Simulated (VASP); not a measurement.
# MoS2 in VASP: further runs

The runs below take MoS2 through single point, with PBE.

Everything below comes from runs of VASP 6.6.1. Logs are shortened: lines on timing, memory, paths and dates and some standing lists are left out, and cuts for length are marked.

## (1) Starting point

The cell holds a slab with vacuum, 3 atoms: a = 3.184 Å, b = 3.184 Å, c = 30.573 Å, α = 90.00°, β = 90.00°, γ = 120.00°.

The cell was built by a generator and needn't be a form met in nature.

## (2) Single point, PBE

INCAR

```
SYSTEM = MoS2
ALGO = Normal ; DIPOL = 0.5 0.5 0.294
EDIFF = 1E-6 ; ENCUT = 520
GGA = PE ; IDIPOL = 3
ISIF = 2 ; ISMEAR = 0
LASPH = .TRUE. ; LCHARG = .FALSE.
LDIPOL = .TRUE. ; LREAL = .FALSE.
LWAVE = .FALSE. ; NBANDS = 20
NELM = 100 ; PREC = Accurate
SIGMA = 0.01
```

KPOINTS

```
k-points
0
G
  9 9 1
  0 0 0
```

POSCAR

```
MoS2
1.0
    3.1838783761      0.0000000000      0.0000000000
   -1.5919391881      2.7573195563      0.0000000000
    0.0000000000      0.0000000000     30.5725179208
Mo S
1 2
Direct
    0.3333333333      0.6666666667      0.2943820337
    0.6666666667      0.3333333333      0.3451609945
    0.6666666667      0.3333333333      0.2436030729
```

Potentials or basis: VASP PAW PBE potentials, release 64 (Mo_sv, S).

Command:

```
$ cat potpaw_PBE.64/Mo_sv/POTCAR potpaw_PBE.64/S/POTCAR > POTCAR
$ mpirun -np 1 vasp_std > vasp.out
```

OUTCAR:

```text
SYSTEM = MoS2
   EDIFF = 1E-6
   ENCUT = 520
   GGA = PE
   ISIF = 2
   ISMEAR = 0
   LASPH = .TRUE.
   LREAL = .FALSE.
   NELM = 100
   PREC = Accurate

 ion  position               nearest neighbor table
   1  0.333  0.667  0.294-   2 2.41   3 2.41   2 2.41   3 2.41   2 2.41   3 2.41
   2  0.667  0.333  0.345-   1 2.41   1 2.41   1 2.41
   3  0.667  0.333  0.244-   1 2.41   1 2.41   1 2.41

  LATTYP: Found a hexagonal cell.
 ALAT       =     3.1838783761
 C/A-ratio  =     9.6022882502

  Lattice vectors:

 A1 = (   3.1838783761,   0.0000000000,   0.0000000000)
 A2 = (  -1.5919391881,   2.7573195563,   0.0000000000)
 A3 = (   0.0000000000,   0.0000000000,  30.5725179208)

Analysis of symmetry for initial positions (statically):
=====================================================================
 Subroutine PRICEL returns:
 Original cell was already a primitive cell.

 Routine SETGRP: Setting up the symmetry group for a
 hexagonal supercell.

 Subroutine GETGRP returns: Found 12 space group operations
 (whereof  6 operations were pure point group operations)
 out of a pool of 24 trial point group operations.

The static configuration has the point symmetry C_3v.
 The point group associated with its full space group is D_3h.

Analysis of symmetry for dynamics (positions and initial velocities):
=====================================================================
 Subroutine PRICEL returns:
 Original cell was already a primitive cell.

 Routine SETGRP: Setting up the symmetry group for a
 hexagonal supercell.

 Subroutine GETGRP returns: Found 12 space group operations
 (whereof  6 operations were pure point group operations)
 out of a pool of 24 trial point group operations.

The dynamic configuration has the point symmetry C_3v.
 The point group associated with its full space group is D_3h.

 Subroutine INISYM returns: Found 12 space group operations
 (whereof  6 operations are pure point group operations),
 and found     1 'primitive' translations

----------------------------------------------------------------------------------------

                                     Primitive cell

  volume of cell :     268.3952

  direct lattice vectors                    reciprocal lattice vectors
     3.183878376  0.000000000  0.000000000     0.314082349  0.181335529  0.000000000
    -1.591939188  2.757319556  0.000000000     0.000000000  0.362671058  0.000000000
     0.000000000  0.000000000 30.572517921     0.000000000  0.000000000  0.032709115

[... 79 lines left out ...]
   ISYM   =      2    0-nonsym 1-usesym 2-fastsym
   POTIM  = 0.5000    time-step for ionic-motion
   TEBEG  =    0.0;   TEEND  =   0.0 temperature during run
   PSTRESS=    0.0 pullay stress
   NELECT =      26.0000    total number of electrons
   NUPDOWN=      -1.0000    fix difference up-down
   EMIN   =  10.00;   EMAX   =-10.00  energy-range for DOS
   EFERMI =   0.00;   METHOD = LEGACY
   ISMEAR =     0;   SIGMA  =   0.01  broadening in eV -4-tet -1-fermi 0-gaus
   EFERMI_NEDOS =   21; number of points for ismear=-14 and -15
   IALGO  =     38    algorithm
   IMIX   =      4    mixing-type and parameters
     AMIX     =   0.40;   BMIX     =  1.00
     AMIX_MAG =   1.60;   BMIX_MAG =  1.00
  volume/ion in A,a.u.               =      89.47       603.74
  Fermi-wavevector in a.u.,A,eV,Ry     =   0.751867  1.420823  7.691428  0.565304
  Thomas-Fermi vector in A             =   1.848947
   LORBIT       =      0    0 simple, 1 ext, 2 COOP (PROOUT), +10 PAW based schemes
   GGA     = PE    functional components
   LHFCALC =     F    Hartree Fock is set to
   AEXX    =    0.0000 exact exchange contribution
   IVDW    =     0    specifies the selected vdW correction
   LEPSILON=     F    determine dielectric tensor
   LRPA    =     F    only Hartree local field effects (RPA)
 non-spin polarized calculation
 Gauss-broadening in eV      SIGMA  =   0.01
  energy-cutoff  :      520.00
  volume of cell :      268.40
 maximum number of plane-waves:      7270
 NGX is ok and might be reduce to    24
   NGX = 11   NGY = 11   NGZ =113

 dipolmoment           0.000000      0.000000     -0.000007 electrons x Angstroem

 number of electron      25.9999999 magnetization

 dipolmoment           0.000000      0.000000      0.000003 electrons x Angstroem

 Free energy of the ion-electron system (eV)
  ---------------------------------------------------
  ext. energy  EPLUGINS =         0.00000000
  ---------------------------------------------------
  free energy    TOTEN  =       -21.85082279 eV

  energy without entropy =      -21.85082279  energy(sigma->0) =      -21.85082279

 E-fermi :  -3.2812     XC(G=0):  -2.5267

 val. band max:       -3.3473636664   @ k =   0.0000   0.0000   0.0000
 cond. band min:      -1.7402335236   @ k =   0.3333   0.3333   0.0000
 fundamental gap:      1.6071301428
 Fermi energy:        -3.2811630316

 k-point     1 :       0.0000    0.0000    0.0000
  band No.  band energies     occupation
      1     -64.2425      2.00000
      2     -38.3841      2.00000
      3     -38.1831      2.00000
      4     -38.1831      2.00000
      5     -17.4796      2.00000
      6     -16.1459      2.00000
[... 265 lines left out ...]
     19       4.2784      0.00000
     20       6.2466      0.00000

------------------------ aborting loop because EDIFF is reached ----------------------------------------

 vacuum level on the upper side and lower side of the slab       (xc-potential included)        -0.007        -0.007

  FORCE on cell =-STRESS in cart. coord.  units (eV):
  Direction    XX          YY          ZZ          XY          YZ          ZX
  --------------------------------------------------------------------------------------
  -------------------------------------------------------------------------------------
  Total        0.1943885      0.1943885      0.5539094     -0.0000000      0.0000000      0.0000000
  in kB        1.1603963      1.1603963      3.3065460     -0.0000000      0.0000000      0.0000000
  external PRESSURE =       1.8757795 kB  Pullay stress =       0.0000000 kB

 VOLUME and BASIS-vectors are now :
 -----------------------------------------------------------------------------
  energy-cutoff  :      520.00
  volume of cell :      268.40
      direct lattice vectors                 reciprocal lattice vectors
     3.183878376  0.000000000  0.000000000     0.314082349  0.181335529  0.000000000
    -1.591939188  2.757319556  0.000000000     0.000000000  0.362671058  0.000000000
     0.000000000  0.000000000 30.572517921     0.000000000  0.000000000  0.032709115

 POSITION                                       TOTAL-FORCE (eV/Angst)
 -----------------------------------------------------------------------------------
     -0.00000      1.83821      9.00000         0.000000      0.000000     -0.000000
      1.59194      0.91911     10.55244         0.000000     -0.000000      0.185942
      1.59194      0.91911      7.44756        -0.000000     -0.000000     -0.185942
 -----------------------------------------------------------------------------------
    total drift:                                0.000000     -0.000000      0.000081

  FREE ENERGIE OF THE ION-ELECTRON SYSTEM (eV)
  ---------------------------------------------------
  free  energy   TOTEN  =       -21.8508227949 eV

  energy  without entropy=      -21.8508227949  energy(sigma->0) =      -21.85082279

 vacuum level on the upper side and lower side of the slab         2.539         2.539
```

It took 71 s on 1 thread of Intel Xeon 6975P-C (Granite Rapids), shared host; peak memory 0.38 GiB.

Results:

- Free energy: -21.8508 eV
- Largest force: 0.186 eV/Å
- Band gap on the k mesh: 1.61 eV, indirect (least direct gap 1.66 eV)

Forces in eV/Å, atoms in the order of the input:
```
Mo   0.000  0.000  0.000
S    0.000  0.000  0.186
S    0.000  0.000 -0.186
```

## (3) Single point, PBE

INCAR

```
SYSTEM = MoS2
ALGO     = Fast           ! electronic algorithm
DIPOL    = 0.5 0.5 0.294
EDIFF    = 1E-7           ! SCF threshold, eV
ENCUT    = 520            ! plane-wave cutoff, eV
GGA      = PE             ! functional
IDIPOL   = 3            
ISIF     = 2              ! what is computed and relaxed
ISMEAR   = 0              ! smearing method
LASPH    = .True.         ! aspherical terms in the spheres
LCHARG   = .False.        ! write CHGCAR
LDIPOL   = .True.       
LREAL    = .False.        ! projectors in reciprocal space
LWAVE    = .False.        ! write WAVECAR
NBANDS   = 20             ! bands
NELM     = 100            ! most SCF steps
PREC     = Accurate       ! precision mode
SIGMA    = 0.01           ! smearing width, eV
```

KPOINTS

```
k-points
0
Gamma
  9 9 1
  0 0 0
```

POSCAR is that of step 2.

Potentials or basis: VASP PAW PBE potentials, release 64 (Mo_sv, S).

Command:

```
$ cat potpaw_PBE.64/Mo_sv/POTCAR potpaw_PBE.64/S/POTCAR > POTCAR
$ mpirun -np 1 vasp_std > vasp.out
```

It took 86 s on 1 thread of Intel Xeon 6975P-C (Granite Rapids), shared host; peak memory 0.38 GiB.

Results (log left out):

```yaml
Free_energy: -21.8508 eV
Largest_force: 0.186 eV/Å
Band_gap_on_the_k_mesh: 1.61 eV, indirect (least direct gap 1.66 eV)
```

Forces on the atoms (eV/Å):
```
Mo   0.000  0.000  0.000
S    0.000  0.000  0.186
S    0.000  0.000 -0.186
```

Levels at points of the mesh, in eV from the valence-band top:
| k point | band 9 | band 10 | band 11 | band 12 | band 13 | band 14 | band 15 | band 16 | band 17 | band 18 |
| --- | --- | --- | --- | --- | --- | --- | --- | --- | --- | --- |
| (0.00, 0.00, 0.00) | -2.69 | -1.78 | -1.57 | -1.57 | 0.00 | 2.73 | 2.73 | 3.00 | 3.00 | 5.38 |
